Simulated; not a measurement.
CaHCl single point

Input file of the program:

```yaml
crystal:
  lattice:
    - [4.11311, 0.0, 0.0]
    - [0.0, 4.11311, 0.0]
    - [0.0, 0.0, 6.720195]
  atoms:
    - { symbol: Ca, position: [0.0, 0.5, 0.215] }
    - { symbol: Ca, position: [0.5, 0.0, 0.785] }
    - { symbol: H, position: [0.0, 0.0, 0.0] }
    - { symbol: H, position: [0.5, 0.5, 0.0] }
    - { symbol: Cl, position: [0.0, 0.5, 0.65] }
    - { symbol: Cl, position: [0.5, 0.0, 0.35] }
  symmetry: { tolerance: 0.0003 }
kpoints:
  mp_grid: { grid: [6, 6, 4], shift: [0, 0, 0] }
  band_path:
    path:
      - [0.0, 0.0, 0.0]
      - [0.0, 0.5, 0.0]
      - [0.5, 0.5, 0.0]
      - [0.0, 0.0, 0.0]
      - [0.0, 0.0, 0.5]
      - [0.0, 0.5, 0.5]
      - [0.5, 0.5, 0.5]
      - [0.0, 0.0, 0.5]
      - [0.0, 0.5, 0.0]
      - [0.0, 0.5, 0.5]
      - [0.5, 0.5, 0.0]
    npoints: 6
magnetization:
  spin_polarized: false
scf:
  occupations: { method: fermi_dirac }
  lower_state_search: "off"
  max_iter: 200
hamiltonian:
  pseudopotentials: { kind: paw }
  xc: pbe
basis:
  ecutwfc: 420
  fft_grid_basis: typed
output:
  forces: true
  stress: true
  eigenvalues: true
  bader: true
  populations: true
  elf: true
  write_potential: true
  volumetric_format: npy
  dos:
    e_range: [-12, 8]
    de: 0.05
    projected: { site_lists: { Ca: [Ca], Cl: [Cl], H: [H] } }
checkpoint:
  read: saved_state
```

The saved state is an earlier solution for the same cell, perhaps on another mesh. 

Parts of the output:

```
Pseudopotentials: kind: paw
Pseudopotential: Ca, paw, valence charge 10, recommended cutoff 420 eV (normal), Ca.paw
Pseudopotential: H, paw, valence charge 1, recommended cutoff 420 eV (normal), H.paw
Pseudopotential: Cl, paw, valence charge 7, recommended cutoff 420 eV (normal), Cl.paw
Functional definition: PBE
  exchange = pbe_x(kappa = kappa, mu = beta*pi^2/3)
  correlation = pbe_c(beta = beta)
Crystal: 6 atoms, lattice volume = 113.690 Å³
Basis set: ecut = 420 eV, 2199 PW (Γ), exchange–correlation on 60×60×90 points (8 copies of the dense FFT grid, shifted against one another)
Bands: 24, of which v1, the nominal top of the filled ones, is band 18 counted from 1 (17 counted from 0)
Symmetry: 16 space group operations
Space group: P4/nmm (ITA 129), of the structure as read, at distance tolerance 1.5e-3 Å
k-points: 30 of 144
Initial density: read from a saved state, or passed on in memory by an earlier SCF of this step, an earlier step, the calling program or the single point that the run made first
Functional: x = pbe(κ = 0.804, μ = 0.2195), c = pbe(β = 0.0667)
SCF iter   1: F=—  Δρ=2.34e-4  dr2=3.63e-5
SCF iter   2: F=—  Δρ=1.18e-4  dr2=7.94e-6
SCF iter   3: F=—  Δρ=2.33e-5  dr2=4.92e-7
SCF iter   4: F=-5833.1381 eV  Δρ=3.87e-6  dr2=1.09e-8
Free energy (F): -5833.1381 eV
Harris-Foulkes:  -5833.1381 eV  (|F-HF|=5.57e-8)
Internal energy: -5833.1381 eV  (E = F + TS)
E sigma→0 (E₀):  -5833.1381 eV
Entropy (-TS):    0.0000 eV (-0.000 meV/atom)
Fermi energy:    6.1043 eV
--- Per-component energies (eV) ---
  E_band       = -351.0846
  E_kinetic    = 900.9075
  E_local      = -1954.9760  (includes V_loc(G=0)·N_el)
  E_nonlocal   = 185.6024
  E_hartree    = 625.4105
  E_xc         = -506.9816
  E_vxc        = -609.9465  (∫ρ·V_xc dr)
  E_paw        = -3035.7906  (= ΣΔE_a)
  E_vpaw       = -123.4910  (= ΣTr[D̂ρ^β])
  E_aug_tail   = -0.0021  (compensation charges beyond the density's cutoff)
  E_ewald      = -2047.3081
  E_smearing   =  0.0000  (= −TS)
--- Forces (eV/Å), atoms counted from 1 ---
  atom   1  Ca     0.0000     0.0000    -0.7680
  atom   2  Ca     0.0000     0.0000     0.7680
  atom   3  H      0.0000     0.0000     0.0000
  atom   4  H      0.0000     0.0000     0.0000
  atom   5  Cl     0.0000     0.0000    -0.1934
  atom   6  Cl     0.0000     0.0000     0.1934
--- Stress (GPa, compression-positive) ---
       -4.8155       0.0000       0.0000
        0.0000      -4.8155       0.0000
        0.0000       0.0000      -2.8993
  P = ⅓ Tr σ = -4.1767 GPa (-41.767 kbar)
--- Löwdin populations: 6 sites ---
  site symbol       q [e]
     0     Ca      8.4018
     1     Ca      8.4018
     2      H      1.6655
     3      H      1.6655
     4     Cl      7.7005
     5     Cl      7.7005
  spilling = 0.0129 (of n_electrons = 36.0000)
--- Bader charges: 6 sites ---
  site symbol  charge [e]  shift [e]
     0     Ca      1.5505     0.0000
     1     Ca      1.5505     0.0000
     2      H     -0.7130     0.0000
     3      H     -0.7130     0.0000
     4     Cl     -0.8375     0.0000
     5     Cl     -0.8375     0.0000
```

Absolute energies hang on the potentials; compare differences alone.

Origin: a known structure type with other elements, at an estimated volume, so it need not be a known compound.

The run behind this (6 atoms in its input) took 30 s of wall time on one thread (processor not recorded). The program was a development build.
